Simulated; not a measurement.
A plane-wave DFT run (scalar-relativistic PAW potentials unless the input names others): input and command.

```yaml
crystal:
  lattice:
    - [3.7489453714, 0.0, 0.0]
    - [0.0, 3.7489453714, 0.0]
    - [0.0, 0.0, 4.530993326]
  atoms:
    - { symbol: "Y", position: [0.0, 0.0, 0.5], spin: 2.0 }
    - { symbol: Si, position: [0.5, 0.0, 0.0] }
    - { symbol: Si, position: [0.0, 0.5, 0.0] }
basis:
  ecutwfc: 420
kpoints:
  mp_grid: { grid: [12, 12, 10] }
hamiltonian:
  xc: pbe
scf:
  occupations: { method: gaussian, width: 0.1 }
  max_iter: 60
output:
  forces: true
  eigenvalues: true
  stress: true
```

```bash
dft run input.yaml --threads 1 --pin off --max-ram 2560MiB --backend cpu --events-out ev --progress --plain --runs-dir out
```

Question: What will the program do with this input?

Answer: The program refuses it, because of a moment without spin polarisation (crystal.atoms[0].spin: not typed → 2.0). Without that key it is accepted.

Abridged log:
```
Error: inconsistent input (magnetization.spin_polarized): false but per-atom `spin:`, `per_species`, `initial_magnetization`, `magnetic_field`, or `spin_locking` is set
```